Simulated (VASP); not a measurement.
# Ta4N3 (a cell with a defect) in VASP: relaxation of cell and atoms with PBE

Aim: the relaxation of cell and atoms of Ta4N3 (a cell with a defect) with PBE.

Everything below comes from runs of VASP 6.6.1. Logs are shortened: lines on timing, memory, paths and dates and some standing lists are left out, and cuts for length are marked.

## Step 1: The structure

The cell holds a defect, 28 atoms: a = 7.621 Å, b = 7.621 Å, c = 7.621 Å, α = 109.47°, β = 109.47°, γ = 109.47°.

The cell was built by a generator and needn't be a form met in nature.

## Step 2: Relaxation of cell and atoms, PBE

Contents of INCAR:

```
ALGO     = Normal         # electronic algorithm
EDIFF    = 1E-6           # SCF threshold, eV
EDIFFG   = -0.01          # ionic threshold
ENCUT    = 600            # plane-wave cutoff, eV
GGA      = PE             # functional
IBRION   = 2              # ionic algorithm
ISIF     = 3              # what is computed and relaxed
ISMEAR   = 1              # smearing method
KPAR     = 8            
LASPH    = T              # aspherical terms in the spheres
LCHARG   = F              # write CHGCAR
LREAL    = F              # projectors in reciprocal space
LWAVE    = F              # write WAVECAR
NELM     = 60             # most SCF steps
NSW      = 60             # ionic steps
PREC     = Accurate       # precision mode
SIGMA    = 0.2            # smearing width, eV
```

Contents of KPOINTS:

```
k-points
0
Gamma
  5 5 5
```

Contents of POSCAR:

```
Ta4N3
1.0
   -4.4000000000      4.4000000000      4.4000000000
    4.4000000000     -4.4000000000      4.4000000000
    4.4000000000      4.4000000000     -4.4000000000
Ta N
16 12
Direct
    0.0000000000      0.2500000000      0.7500000000
    0.0000000000      0.5000000000      0.5000000000
    0.0000000000      0.7500000000      0.2500000000
    0.2500000000      0.0000000000      0.7500000000
    0.0000000000      0.0000000000      0.0000000000
    0.2500000000      0.2500000000      0.5000000000
    0.2500000000      0.5000000000      0.2500000000
    0.5000000000      0.7500000000      0.7500000000
    0.2500000000      0.7500000000      0.0000000000
    0.5000000000      0.0000000000      0.5000000000
    0.5000000000      0.2500000000      0.2500000000
    0.7500000000      0.5000000000      0.7500000000
    0.5000000000      0.5000000000      0.0000000000
    0.7500000000      0.7500000000      0.5000000000
    0.7500000000      0.0000000000      0.2500000000
    0.7500000000      0.2500000000      0.0000000000
    0.5000000000      0.7500000000      0.2500000000
    0.5000000000      0.0000000000      0.0000000000
    0.5000000000      0.2500000000      0.7500000000
    0.5000000000      0.5000000000      0.5000000000
    0.7500000000      0.7500000000      0.0000000000
    0.7500000000      0.0000000000      0.7500000000
    0.0000000000      0.2500000000      0.2500000000
    0.0000000000      0.7500000000      0.7500000000
    0.2500000000      0.0000000000      0.2500000000
    0.0000000000      0.0000000000      0.5000000000
    0.2500000000      0.5000000000      0.7500000000
    0.2500000000      0.7500000000      0.5000000000
```

Potentials or basis: VASP PAW PBE potentials, release 64 (Ta_pv, N).

The run is started by

```console
> cat potpaw_PBE.64/Ta_pv/POTCAR potpaw_PBE.64/N/POTCAR > POTCAR
> mpirun -np 8 vasp_std > vasp.out
```

OUTCAR:

```text
EDIFF = 1E-6
   EDIFFG = -0.01
   ENCUT = 600
   GGA = PE
   IBRION = 2
   ISIF = 3
   ISMEAR = 1
   LASPH = T
   LREAL = F
   NELM = 60
   NSW = 60
   PREC = Accurate

 ion  position               nearest neighbor table
   1  0.000  0.250  0.750-  22 2.20  26 2.20  27 2.20   6 3.11   7 3.11   9 3.11  12 3.11  13 3.11
                            16 3.11   2 3.11   4 3.11   5 3.11  15 3.11  14 3.11  10 3.11
   2  0.000  0.500  0.500-  23 2.20  24 2.20  27 2.20  28 2.20   7 3.11   8 3.11   9 3.11  12 3.11
                            14 3.11   1 3.11   3 3.11   4 3.11   6 3.11  16 3.11  15 3.11  11 3.11
   3  0.000  0.750  0.250-  21 2.20  25 2.20  26 2.20  28 2.20   7 3.11   9 3.11  10 3.11  14 3.11
                            15 3.11   2 3.11   4 3.11   5 3.11   6 3.11  12 3.11  16 3.11  13 3.11
   4  0.250  0.000  0.750-  18 2.20  19 2.20  24 2.20  26 2.20  28 2.20  10 3.11  11 3.11  13 3.11
                            16 3.11   1 3.11   5 3.11   6 3.11   8 3.11   9 3.11   3 3.11   2 3.11
   5  0.000  0.000  0.000-  21 2.20  22 2.20  23 2.20  24 2.20  25 2.20   9 3.11  11 3.11  15 3.11
                            16 3.11   1 3.11   3 3.11   4 3.11   6 3.11   7 3.11  14 3.11  12 3.11
   6  0.250  0.250  0.500-  19 2.20  20 2.20  23 2.20  25 2.20  26 2.20  27 2.20  11 3.11  12 3.11
                            13 3.11   1 3.11   2 3.11   4 3.11   7 3.11   8 3.11  10 3.11   5 3.11
   7  0.250  0.500  0.250-  17 2.20  20 2.20  23 2.20  28 2.20   9 3.11  10 3.11  11 3.11  13 3.11
                            14 3.11   2 3.11   3 3.11   6 3.11   8 3.11   1 3.11   5 3.11  16 3.11
   8  0.500  0.750  0.750-  18 2.20  20 2.20  21 2.20  22 2.20  27 2.20  28 2.20  14 3.11  15 3.11
                            16 3.11   4 3.11   5 3.11   9 3.11  10 3.11  12 3.11  13 3.11   7 3.11
   9  0.250  0.750  0.000-  17 2.20  18 2.20  24 2.20  25 2.20  27 2.20  10 3.11  11 3.11  13 3.11
                            15 3.11   3 3.11   4 3.11   5 3.11   7 3.11   8 3.11   2 3.11   1 3.11
  10  0.500  0.000  0.500-  17 2.20  19 2.20  22 2.20  25 2.20  28 2.20  12 3.11  14 3.11  15 3.11
                            16 3.11   1 3.11   4 3.11   6 3.11   8 3.11  11 3.11   9 3.11   7 3.11
  11  0.500  0.250  0.250-  18 2.20  20 2.20  25 2.20  10 3.11  12 3.11  13 3.11  14 3.11  15 3.11
                            16 3.11   2 3.11   6 3.11   7 3.11   4 3.11   9 3.11   5 3.11
  12  0.750  0.500  0.750-  19 2.20  20 2.20  21 2.20  24 2.20   8 3.11   9 3.11  13 3.11  14 3.11
                            16 3.11   1 3.11   2 3.11   3 3.11   5 3.11  11 3.11  10 3.11   6 3.11
  13  0.500  0.500  0.000-  17 2.20  19 2.20  21 2.20  27 2.20  11 3.11  12 3.11  14 3.11  15 3.11
                            16 3.11   3 3.11   7 3.11   8 3.11   9 3.11   6 3.11   4 3.11   1 3.11
  14  0.750  0.750  0.500-  17 2.20  20 2.20  22 2.20  24 2.20  26 2.20   8 3.11  10 3.11  12 3.11
                            15 3.11   1 3.11   2 3.11   3 3.11   4 3.11   5 3.11  13 3.11  11 3.11
  15  0.750  0.000  0.250-  17 2.20  18 2.20  21 2.20  23 2.20  26 2.20  10 3.11  11 3.11  14 3.11
                            16 3.11   1 3.11   2 3.11   3 3.11   5 3.11   6 3.11   8 3.11  13 3.11
  16  0.750  0.250  0.000-  18 2.20  19 2.20  22 2.20  23 2.20   7 3.11  11 3.11  12 3.11  13 3.11
                            15 3.11   1 3.11   2 3.11   3 3.11   5 3.11  10 3.11   8 3.11   4 3.11
  17  0.500  0.750  0.250-   7 2.20   9 2.20  10 2.20  13 2.20  14 2.20  15 2.20
  18  0.500  0.000  0.000-   4 2.20   8 2.20   9 2.20  11 2.20  15 2.20  16 2.20
  19  0.500  0.250  0.750-   4 2.20   6 2.20  10 2.20  12 2.20  13 2.20  16 2.20
  20  0.500  0.500  0.500-   6 2.20   7 2.20   8 2.20  11 2.20  12 2.20  14 2.20
  21  0.750  0.750  0.000-   3 2.20   5 2.20   8 2.20  12 2.20  13 2.20  15 2.20
  22  0.750  0.000  0.750-   1 2.20   5 2.20   8 2.20  10 2.20  14 2.20  16 2.20
  23  0.000  0.250  0.250-   2 2.20   5 2.20   6 2.20   7 2.20  15 2.20  16 2.20
  24  0.000  0.750  0.750-   2 2.20   4 2.20   5 2.20   9 2.20  12 2.20  14 2.20
  25  0.250  0.000  0.250-   3 2.20   5 2.20   6 2.20   9 2.20  10 2.20  11 2.20
  26  0.000  0.000  0.500-   1 2.20   3 2.20   4 2.20   6 2.20  14 2.20  15 2.20
  27  0.250  0.500  0.750-   1 2.20   2 2.20   6 2.20   8 2.20   9 2.20  13 2.20
  28  0.250  0.750  0.500-   2 2.20   3 2.20   4 2.20   7 2.20   8 2.20  10 2.20

  LATTYP: Found a body centered cubic cell.
 ALAT       =     8.8000000000

  Lattice vectors:

 A1 = (  -4.4000000000,   4.4000000000,   4.4000000000)
 A2 = (   4.4000000000,  -4.4000000000,   4.4000000000)
 A3 = (   4.4000000000,   4.4000000000,  -4.4000000000)

Analysis of symmetry for initial positions (statically):
=====================================================================
 Subroutine PRICEL returns:
 Original cell was already a primitive cell.

 Routine SETGRP: Setting up the symmetry group for a
 body centered cubic supercell.

 Subroutine GETGRP returns: Found  4 space group operations
 (whereof  1 operations were pure point group operations)
 out of a pool of 48 trial point group operations.

The static configuration has the point symmetry C_1 .
 The point group associated with its full space group is C_2v.

Analysis of symmetry for dynamics (positions and initial velocities):
=====================================================================
 Subroutine PRICEL returns:
 Original cell was already a primitive cell.

[... 152 lines left out ...]
   ISTART =      0    job   : 0-new  1-cont  2-samecut
   ICHARG =      2    charge: 1-file 2-atom 10-const
   ISPIN  =      1    spin polarized calculation?
   LNONCOLLINEAR =      F non collinear calculations
   LSORBIT =      F    spin-orbit coupling
   LASPH  =      T    aspherical Exc in radial PAW
   ENCUT  =  600.0 eV  44.10 Ry    6.64 a.u.  15.22 15.22 15.22*2*pi/ulx,y,z
   NELM   =     60;   NELMIN=  2; NELMDL= -5     # of ELM steps
   EDIFF  = 0.1E-05   stopping-criterion for ELM
   LREAL  =      F    real-space projection
   EDIFFG = -.1E-01   stopping-criterion for IOM
   NSW    =     60    number of steps for IOM
   IBRION =      2    ionic relax: 0-MD 1-quasi-New 2-CG
   NFREE  =      1    steps in history (QN), initial steepest desc. (CG)
   ISIF   =      3    stress and relaxation
   ISYM   =      2    0-nonsym 1-usesym 2-fastsym
   POTIM  = 0.5000    time-step for ionic-motion
   TEBEG  =    0.0;   TEEND  =   0.0 temperature during run
   PSTRESS=    0.0 pullay stress
   NELECT =     236.0000    total number of electrons
   NUPDOWN=      -1.0000    fix difference up-down
   EMIN   =  10.00;   EMAX   =-10.00  energy-range for DOS
   EFERMI =   0.00;   METHOD = LEGACY
   ISMEAR =     1;   SIGMA  =   0.20  broadening in eV -4-tet -1-fermi 0-gaus
   EFERMI_NEDOS =   21; number of points for ismear=-14 and -15
   IALGO  =     38    algorithm
   IMIX   =      4    mixing-type and parameters
     AMIX     =   0.40;   BMIX     =  1.00
     AMIX_MAG =   1.60;   BMIX_MAG =  1.00
  volume/ion in A,a.u.               =      12.17        82.12
  Fermi-wavevector in a.u.,A,eV,Ry     =   1.448459  2.737190 28.545472  2.098033
  Thomas-Fermi vector in A             =   2.566297
   LORBIT       =      0    0 simple, 1 ext, 2 COOP (PROOUT), +10 PAW based schemes
   GGA     = PE    functional components
   LHFCALC =     F    Hartree Fock is set to
   AEXX    =    0.0000 exact exchange contribution
   IVDW    =     0    specifies the selected vdW correction
   LEPSILON=     F    determine dielectric tensor
   LRPA    =     F    only Hartree local field effects (RPA)
 conjugate gradient relaxation of ions
 non-spin polarized calculation
 Methfessel and Paxton  Order N= 1 SIGMA  =   0.20
  energy-cutoff  :      600.00
  volume of cell :      340.74
 maximum number of plane-waves:     11393
 NGX is ok and might be reduce to    64
   NGX = 31   NGY = 31   NGZ = 31

--------------------------------------- Ionic step        1  -------------------------------------------

 number of electron     236.0000026 magnetization

 Free energy of the ion-electron system (eV)
  ---------------------------------------------------
  ext. energy  EPLUGINS =         0.00000000
  ---------------------------------------------------
  free energy    TOTEN  =      -312.40199753 eV

  energy without entropy =     -312.40064958  energy(sigma->0) =     -312.40154821

------------------------ aborting loop because EDIFF is reached ----------------------------------------

  FORCE on cell =-STRESS in cart. coord.  units (eV):
  Direction    XX          YY          ZZ          XY          YZ          ZX
  --------------------------------------------------------------------------------------
  -------------------------------------------------------------------------------------
  Total       -9.2323344     -6.4652321     -9.2323344      0.0000000      0.0000000      0.9890954
  in kB      -43.4114296    -30.4002171    -43.4114296      0.0000000      0.0000000      4.6508332
  external PRESSURE =     -39.0743587 kB  Pullay stress =       0.0000000 kB
[... 167 lines left out ...]
  FREE ENERGIE OF THE ION-ELECTRON SYSTEM (eV)
  ---------------------------------------------------
  free  energy   TOTEN  =      -313.2113706268 eV

  energy  without entropy=     -313.2143190945  energy(sigma->0) =     -313.21235345

[... ionic steps 4 to 22 ...]

--------------------------------------- Ionic step       23  -------------------------------------------

 number of electron     235.9999994 magnetization

------------------------ aborting loop because EDIFF is reached ----------------------------------------
[... 119 lines left out ...]
--------------------------------------- Ionic step       25  -------------------------------------------

 number of electron     235.9999994 magnetization

 Free energy of the ion-electron system (eV)
  ---------------------------------------------------
  ext. energy  EPLUGINS =         0.00000000
  ---------------------------------------------------
  free energy    TOTEN  =      -314.03664057 eV

  energy without entropy =     -314.04146377  energy(sigma->0) =     -314.03824830

 E-fermi :   8.1534     XC(G=0): -13.1246

 val. band max:        8.1372158846   @ k =   0.2000   0.0000  -0.2000
 cond. band min:       8.1659568005   @ k =  -0.0000   0.4000   0.2000
 fundamental gap:      0.0287409160
 Fermi energy:         8.1533651431

 k-point     1 :       0.0000    0.0000    0.0000
  band No.  band energies     occupation
      1     -28.2733      2.00000
      2     -28.1936      2.00000
      3     -28.1847      2.00000
      4     -28.1636      2.00000
      5     -28.1516      2.00000
      6     -28.0886      2.00000
[... 3181 lines left out ...]
    129       9.7932     -0.00000
    130       9.8425     -0.00000

 [... further k-points ...]

 [bands above 130 left out]

------------------------ aborting loop because EDIFF is reached ----------------------------------------

  FORCE on cell =-STRESS in cart. coord.  units (eV):
  Direction    XX          YY          ZZ          XY          YZ          ZX
  --------------------------------------------------------------------------------------
  -------------------------------------------------------------------------------------
  Total        0.0166195      0.1533649      0.0166195     -0.0000000      0.0000000     -0.0036102
  in kB        0.0795175      0.7337896      0.0795175     -0.0000000      0.0000000     -0.0172734
  external PRESSURE =       0.2976082 kB  Pullay stress =       0.0000000 kB
[... 43 lines left out ...]
  FREE ENERGIE OF THE ION-ELECTRON SYSTEM (eV)
  ---------------------------------------------------
  free  energy   TOTEN  =      -314.0366405696 eV

  energy  without entropy=     -314.0414637692  energy(sigma->0) =     -314.03824830

 reached required accuracy - stopping structural energy minimisation
```

It took 1.7 h on 8 MPI ranks of Intel Xeon Platinum 8559C (Emerald Rapids), shared host; peak memory 1.4 GiB.

What came out:

- Free energy: -314.0366 eV
- Relaxed volume: 11.96 Å³/atom
- Relaxed cell: a = 7.559 Å, b = 7.596 Å, c = 7.559 Å, α = 109.42°, β = 109.38°, γ = 109.42°
- Space group after relaxing (to 0.05 Å): Fmm2 (No. 42)
- Energy gained by relaxing: 58.4 meV/atom
- Ionic steps: 25
- Pressure after relaxing: 0.0 GPa
- Largest force after relaxing: 0.010 eV/Å
- Band gap on the k mesh: none (metal or under the smearing width)

Forces in eV/Å, atoms in the order of the input:
```
Ta   0.000  0.000 -0.002
Ta   0.000  0.002 -0.006
Ta  -0.002  0.000 -0.002
Ta   0.000 -0.002 -0.001
Ta  -0.001  0.002  0.000
Ta  -0.001  0.000 -0.001
Ta  -0.006  0.002  0.000
Ta   0.001  0.000  0.001
Ta   0.000  0.000  0.000
Ta  -0.001 -0.002  0.000
Ta  -0.002  0.000  0.000
Ta  -0.006 -0.002  0.000
Ta   0.000 -0.002 -0.006
Ta   0.000  0.000  0.000
Ta   0.000  0.002 -0.001
Ta  -0.006  0.000 -0.006
N    0.004  0.000  0.004
N    0.005  0.000  0.004
N    0.000 -0.002  0.000
N    0.000  0.000  0.000
N    0.006  0.006  0.006
N    0.004  0.000  0.005
N    0.000  0.002  0.000
N    0.004  0.000  0.004
N    0.001  0.000 -0.006
N   -0.006  0.000  0.001
N    0.000  0.000  0.000
N    0.006 -0.006  0.006
```

The path:
| step | energy change (eV) | largest force (eV/Å) | pressure (GPa) | volume (Å³) |
| --- | --- | --- | --- | --- |
| 1 | 0.0000 | 1.5232 | -3.91 | 340.74 |
| 2 | -0.8093 | 1.1596 | 8.20 | 326.31 |
| 3 | -0.8094 | 1.1512 | 8.41 | 326.09 |
| 4 | -1.2589 | 0.6568 | 5.33 | 328.85 |
| 5 | -1.3484 | 0.8030 | 3.70 | 330.64 |
| 6 | -1.4577 | 0.4868 | -0.27 | 334.79 |
| 7 | -1.4646 | 0.3926 | -1.51 | 336.15 |
| 8 | -1.5120 | 0.3694 | -0.83 | 335.42 |
| 9 | -1.5598 | 0.3281 | 1.03 | 333.56 |
| 10 | -1.5982 | 0.2416 | 0.02 | 334.73 |
| 11 | -1.6092 | 0.2366 | -0.83 | 335.76 |
| 12 | -1.6254 | 0.1147 | 0.49 | 334.35 |
| 13 | -1.6256 | 0.1060 | 0.64 | 334.17 |
| 14 | -1.6310 | 0.1191 | -0.20 | 335.11 |
| 15 | -1.6310 | 0.1177 | -0.19 | 335.09 |
| 16 | -1.6328 | 0.0720 | 0.02 | 334.86 |
| 17 | -1.6332 | 0.0392 | 0.23 | 334.64 |
| 18 | -1.6339 | 0.0410 | -0.17 | 335.07 |
| 19 | -1.6340 | 0.0407 | -0.10 | 335.00 |
| 20 | -1.6343 | 0.0322 | 0.04 | 334.84 |
| 21 | -1.6343 | 0.0354 | 0.10 | 334.78 |
| 22 | -1.6345 | 0.0210 | -0.05 | 334.94 |
| 23 | -1.6345 | 0.0204 | -0.04 | 334.95 |
| 24 | -1.6346 | 0.0107 | 0.01 | 334.88 |
| 25 | -1.6346 | 0.0099 | 0.03 | 334.86 |

Final structure:
```yaml
crystal:
  lattice:
    - [-4.36143, 4.36886, 4.36143]
    - [4.39348, -4.36886, 4.39348]
    - [4.36143, 4.36886, -4.36143]
  atoms:
    - { symbol: Ta, position: [0.00052, 0.25458, 0.75406] }
    - { symbol: Ta, position: [0.99005, 0.49535, 0.49121] }
    - { symbol: Ta, position: [0.98807, 0.72613, 0.23807] }
    - { symbol: Ta, position: [0.25051, 0.02192, 0.77232] }
    - { symbol: Ta, position: [0.02141, 0.02192, 0.99960] }
    - { symbol: Ta, position: [0.24735, 0.24471, 0.49735] }
    - { symbol: Ta, position: [0.24121, 0.49535, 0.24005] }
    - { symbol: Ta, position: [0.50317, 0.75633, 0.75317] }
    - { symbol: Ta, position: [0.22531, 0.72283, 0.99752] }
    - { symbol: Ta, position: [0.52232, 0.02192, 0.50051] }
    - { symbol: Ta, position: [0.50406, 0.25458, 0.25052] }
    - { symbol: Ta, position: [0.75530, 0.49535, 0.75414] }
    - { symbol: Ta, position: [0.50414, 0.49535, 0.00530] }
    - { symbol: Ta, position: [0.74752, 0.72283, 0.47531] }
    - { symbol: Ta, position: [0.74960, 0.02192, 0.27141] }
    - { symbol: Ta, position: [0.75290, 0.25580, 0.00290] }
    - { symbol: N, position: [0.50053, 0.75106, 0.25053] }
    - { symbol: N, position: [0.49292, 0.99044, 0.99752] }
    - { symbol: N, position: [0.49487, 0.24281, 0.74487] }
    - { symbol: N, position: [0.50008, 0.50708, 0.50700] }
    - { symbol: N, position: [0.75160, 0.75972, 0.00160] }
    - { symbol: N, position: [0.74752, 0.99044, 0.74292] }
    - { symbol: N, position: [0.99794, 0.24281, 0.24794] }
    - { symbol: N, position: [0.00053, 0.75106, 0.75053] }
    - { symbol: N, position: [0.24492, 0.99545, 0.25053] }
    - { symbol: N, position: [0.00053, 0.99545, 0.49492] }
    - { symbol: N, position: [0.25700, 0.50708, 0.75008] }
    - { symbol: N, position: [0.25812, 0.75972, 0.50812] }
```

Spin-orbit coupling is left out, which matters for the levels of Ta.
